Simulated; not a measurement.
## MnC$_{6}$ (P6/mmm) at 2 levels of theory

One geometry, relaxed with PBE; plane waves with PAW potentials, scalar-relativistic. Collinear spin, ending at 6.0 μB a primitive cell. Gaps are the least over mesh and band path; pressure is positive in compression.

```xyz
14
Lattice="4.3475 0.0000 0.0000 -2.1738 3.7651 0.0000 0.0000 0.0000 7.9061" Properties=species:S:1:pos:R:3 pbc="T T T"
Mn    0.0000    2.5101    0.0000
Mn    2.1738    1.2550    0.0000
C     2.9002    0.0000    1.9267
C     1.4501    2.5116    1.9267
C    -1.4501    2.5116    1.9267
C     1.4474    0.0000    1.9267
C     0.7237    1.2535    1.9267
C    -0.7237    1.2535    1.9267
C     2.9002    0.0000    5.9794
C     1.4501    2.5116    5.9794
C    -1.4501    2.5116    5.9794
C     1.4474    0.0000    5.9794
C     0.7237    1.2535    5.9794
C    -0.7237    1.2535    5.9794
```

| level | cutoff (eV) | k mesh | gap (eV) | pressure (GPa) | largest moment (μB) |
| --- | --- | --- | --- | --- | --- |
| PBE | 420 | 12×12×4 | 0 | 0.0 | 2.97 |

Task: What comes out on the same cell with r2SCAN?

Result:
| level | cutoff (eV) | k mesh | gap (eV) | pressure (GPa) | largest moment (μB) |
| --- | --- | --- | --- | --- | --- |
| r2SCAN | 500 | 12×12×4 | 0 | -2.1 | 3.26 |

The state reached may not be the lowest one. The cell holds layers, chains or molecules and no dispersion correction was added, so their binding is poorly described.

It was reached by relaxing an invented guess, and it needn't be the stable form of this composition.

Cost: 4 of the runs behind this (inputs of 14 atoms) took 67 s to 11 min of wall time each, on one thread of Intel Xeon Platinum 8375C (Ice Lake). Of these: PBE cell relaxation (2 runs), 67 s to 11 min each; r2SCAN single point, 6.8 min. Launch command: `dft run input.yaml --threads 1 --pin off --max-ram 2560MiB --backend cpu --events-out ev --progress --plain --runs-dir out`. This isn't a like-for-like benchmark. The hosts were shared, and the program was a development build.
